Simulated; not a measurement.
The elements of this relaxed trial crystal are hidden behind letters.

```
lattice vectors (Å)
   4.4719    0.0000    0.0000
   0.0000    9.0051    0.0000
   0.0000    0.0000    6.4279
fractional positions
X 0.5000 0.5000 0.5084
Z 0.0000 0.2710 0.0016
Z 0.5000 0.0000 0.4982
Z 0.0000 0.7290 0.0016
Q 0.5000 0.2757 0.7273
Q 0.0000 0.0000 0.2283
Q 0.5000 0.7243 0.7273
Q 0.0000 0.5000 0.3073
```

Theory: DFT PBE, scalar-relativistic, plane waves, PAW. Settings of the last relaxation (8-atom cell): 420 eV, 6×4×4 k points, Gaussian smearing of 0.02 eV, no spin polarisation.

| Property | Result |
| --- | --- |
| Space group | Pmm2 (No. 25) |
| Conventional cell | a = 4.472 Å, b = 9.005 Å, c = 6.428 Å |
| Volume per atom | 32.36 Å³ |
| Density | 5.50 g/cm³ |
| Formation energy | −0.402 eV/atom |
| Gap on the 6×4×4 mesh of the 8-atom cell | 0.96 eV |

Energies are uncorrected and count from the elements' standard states at the same level.

**Question.** X is an s-block element of period 2, Z is a d-block element of period 5 and Q is a p-block element of period 5. Which elements are they?

**Answer.** X = Be, Z = Cd, Q = Te, so the formula is BeCd3Te4. Density times volume gives a mean mass of 5.50 × 32.36/1.6605 = 107.2 u per atom, and this set has 107.1 u. Around Be lie 4 Te at 2.46–2.58 Å; around Cd on a site of symmetry m lie 4 Te at 2.84–2.85 Å; Te on a site of symmetry m has 1 Be at 2.46 Å and 3 Cd at 2.85–2.89 Å; 3 more sites not described. Other sets within the hints have nearly the same mass, so mass alone doesn't settle it; this one was computed.

Spin–orbit coupling, which can matter for Te, is left out. Kohn–Sham gaps at this level usually fall short of measured ones. The missing spin–orbit coupling can work the other way here. Symmetry constrained the relaxation, so the result can be a saddle point. Another cell of the same search, in Pmn2_1, lies 17 meV/atom lower, so this cell isn't the stable form at this level.

Cost: 3 of the runs behind this (PBE cell relaxation; inputs of 8 to 16 atoms) took 2.4 to 5.5 min of wall time each, on 1 to 4 threads of Intel Xeon Platinum 8259CL (Skylake/Cascade Lake). Launch command of the longest: `dft run input.yaml --threads 1 --pin off --max-ram 2560MiB --backend cpu --events-out ev --progress --plain --runs-dir out`. The hosts were shared, and the program was a development build.
